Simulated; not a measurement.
Computed with DFT PBE, scalar-relativistic, plane waves, PAW. Settings: cutoff 420 eV, Γ-centred meshes spaced at most about 0.3 Å⁻¹, and about 0.25 Å⁻¹ or finer for metals (2π included), Gaussian smearing. No spin polarisation.

Temperature and zero-point effects are left out.

Question: Order these relaxed structures of Al2P3 by energy, lowest first, with the energy over the lowest of them.
A.

Space group Pn-3m:1 (No. 224). a = 5.783 Å, b = 5.783 Å, c = 5.783 Å, α = 90.00°, β = 90.00°, γ = 90.00°
```tsv
atom	site	symmetry	x	y	z
Al	4b	.-3m	0.2500	0.2500	0.2500
P	6d	-42.m	0.0000	0.5000	0.5000
```

B.

Space group C2/m (No. 12). a = 6.758 Å, b = 3.437 Å, c = 7.444 Å, α = 90.00°, β = 103.99°, γ = 90.00°
| atom | site | symmetry | x | y | z |
| --- | --- | --- | --- | --- | --- |
| Al | 4i | m | 0.8858 | 0.5000 | 0.1950 |
| P | 2a | 2/m | 0.0000 | 0.0000 | 0.0000 |
| P | 4i | m | 0.7712 | 0.5000 | 0.6081 |

C.

Space group P4/mmm (No. 123). a = 3.356 Å, b = 3.356 Å, c = 7.390 Å, α = 90.00°, β = 90.00°, γ = 90.00°
```
atom  site  symmetry       x       y       z
  Al    2g       4mm  0.0000  0.0000  0.7111
   P    2h       4mm  0.5000  0.5000  0.8395
   P    1d     4/mmm  0.5000  0.5000  0.5000
```

D.

Space group R-3m:H (No. 166). a = 3.553 Å, b = 3.553 Å, c = 22.496 Å, α = 90.00°, β = 90.00°, γ = 120.00°
```csv
atom,site,symmetry,x,y,z
Al,6c,3m,0.3333,0.6667,0.0634
P,3a,-3m,0.0000,0.0000,0.0000
P,6c,3m,0.0000,0.0000,0.1964
```

E.

Space group P6/mmm (No. 191). a = 4.599 Å, b = 4.599 Å, c = 6.679 Å, α = 90.00°, β = 90.00°, γ = 120.00°
| atom | site | symmetry | x | y | z |
| --- | --- | --- | --- | --- | --- |
| Al | 2c | -6m2 | 0.3333 | 0.6667 | 0.0000 |
| P | 2e | 6mm | 0.0000 | 0.0000 | 0.3461 |
| P | 1a | 6/mmm | 0.0000 | 0.0000 | 0.0000 |

Answer: B (0 meV/atom), D (75 meV/atom), A (216 meV/atom), C (276 meV/atom), E (892 meV/atom). Forms: B C2/m; D tetradymite type, R-3m; A Pn-3m; C P4/mmm; E P6/mmm. Counting P atoms around Al (those within 1.25 times the shortest such distance or 1.15 times the sum of covalent radii, 1.27 where that leaves under three; a plus sign parts nearer from farther groups): B has Al 6; D has Al 6; A has Al 6; C has Al 4+4; E has Al 3. B holds P–P chains (shortest 2.32 Å); D holds P–P nets (shortest 2.45 Å); C holds P–P chains (shortest 2.37 Å); E holds P–P chains (shortest 2.06 Å) (bonds between like non-metal atoms; other contacts aren't counted). Origin: A, C, D and E, invented; B, invented, then shaken at random and relaxed again. Shaken at random and relaxed again, C falls into a cell with space group Pmmn (No. 59), 258 meV/atom lower, so it is a saddle point or a shallow minimum.

In C2/m, R-3m, P4/mmm, P6/mmm an odd number of electrons in the primitive cell allows no gap without spin; a larger cell or a magnetic state could open one. Cells without such a test can be saddle points. Some types were kept out of the candidates beforehand, so the set may lack a known form.
